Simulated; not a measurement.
Runs of the program on BaCu. Symmetry: Fm-3m, No. 225, cubic system. The conventional cell has a = 5.975 Å, b = 5.975 Å, c = 5.975 Å, α = 90.00°, β = 90.00°, γ = 90.00°. Around Ba (site symmetry m-3m) lie 6 Cu at 2.99 Å. Around Cu (site symmetry m-3m) lie 6 Ba at 2.99 Å. The cell was built by a generator and needn't be a form met in nature.

```csv
task,level,U,hubbard projectors,double counting,points for each segment of the path,gap on the mesh (eV),pressure (GPa)
density of states,PBEsol+U,Cu d U = 6 eV,ortho-atomic (the default),fll (the default),-,none,(b)
density of states,PBEsol+U,Cu d U = 3 eV,ortho-atomic (the default),fll (the default),-,none,8.2
density of states,PBEsol+U,Cu d U = 2 eV,ortho-atomic (the default),fll (the default),-,none,8.1
band structure,revPBE,-,-,-,14,none,12.2
density of states,PBEsol+U,Cu d U = 5 eV,ortho-atomic (the default),fll (the default),-,none,(a)
band structure,RPBE,-,-,-,14,none,12.7
density of states,PBEsol,-,-,-,-,none,7.8
band structure,PBEsol,-,-,-,14,none,7.8
```

Alike in all rows: potentials or basis built-in PAW; no spin polarisation; cell as given; k mesh 8 × 8 × 8; cutoff (eV) 420; smearing fermi-dirac 0.05 eV.

Estimate the missing entries.

(a) 8.5; (b) 8.6.

Caveats: the PAW data sets come from PBE, with cores solved anew for the run's functional, which leaves a small shift of forces and pressure; the density of states is complete only up to the lowest level of the last band computed (some runs); U without spin polarisation on a metal has little footing (some runs); the U is typed as a test and isn't derived for this compound (some runs); spin-orbit coupling is left out, which moves the levels of the heavy elements (some runs).

A k mesh can miss the band edges, and the runs leave out spin-orbit coupling on Ba.

A gap of «none» marks a metal or a gap under the smearing width.

Runs at the PBE level aren't shown here.

Time and hardware: 8 timed runs behind this (inputs of 2 atoms) took 2.1 to 3.8 s of wall time each (median 3.3 s), on 2 threads of Arm Neoverse V1. Of these: PBEsol band structure, 2.8 s; RPBE band structure, 2.8 s; revPBE band structure, 3.8 s. Launch command: `dft run input.yaml --threads 2 --pin off --max-ram 5632MiB --backend cpu --events-out ev --progress --plain --runs-dir out`. Each time covers all that its run computed. The hosts were shared, so the times are rough. The program was a development build.
